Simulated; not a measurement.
ZrS2 built on the 3R-MoS2 prototype was relaxed with 3 functionals, cell and atoms free, the symmetry of the start kept (meshes: PBE-D3(BJ) 8×8×8, r2SCAN+rVV10 8×8×8, PBE-D4 8×8×8). Note: simulated data, non-magnetic, for a generated structure that need not be the stable one.

The r2SCAN+rVV10 result:
```yaml
crystal:
  lattice:
    - [1.78238, 1.02906, 6.17279]
    - [-1.78238, 1.02906, 6.17279]
    - [0.00000, -2.05812, 6.17279]
  atoms:
    - { symbol: Zr, position: [0.99988, 0.99988, 0.99988] }
    - { symbol: S, position: [0.41789, 0.41789, 0.41789] }
    - { symbol: S, position: [0.24889, 0.24889, 0.24889] }
```

The symmetry is R3m (No. 160, trigonal); conventional cell a = 3.565 Å, c = 18.518 Å, 22.64 Å³ an atom. Around Zr lie 6 S at 2.58–2.59 Å; around S lie 3 Zr at 2.59 Å; around S lie 3 Zr at 2.58 Å.

Question: Order the functionals by the relaxed volume, smallest first.
A. PBE-D4
B. r2SCAN+rVV10
C. PBE-D3(BJ)

Answer: C (21.64 Å³/atom), A (22.19 Å³/atom), B (22.64 Å³/atom).

Question: How does the cell change with PBE-D4?

Answer: a = 3.546 Å, c = 18.344 Å; the volume differs by -2.0 % from r2SCAN+rVV10's. Zr is surrounded by 6 S at 2.58 Å; S is surrounded by 3 Zr at 2.58 Å.

Question: How does the cell change with PBE-D3(BJ)?

Answer: a = 3.535 Å, c = 17.997 Å; the volume differs by -4.4 % from r2SCAN+rVV10's. Around Zr lie 6 S at 2.57–2.58 Å; around S lie 3 Zr at 2.58 Å; around S lie 3 Zr at 2.57 Å.

Wall times with 3 atoms in the input: PBE band structure, 11 s; PBE-D3(BJ) relaxation, 44 s; PBE-D4 relaxation, 45 s; r2SCAN+rVV10 relaxation, 2.6 min. They ran on 2 threads (processor not recorded). This isn't a like-for-like benchmark. The program was a development build.
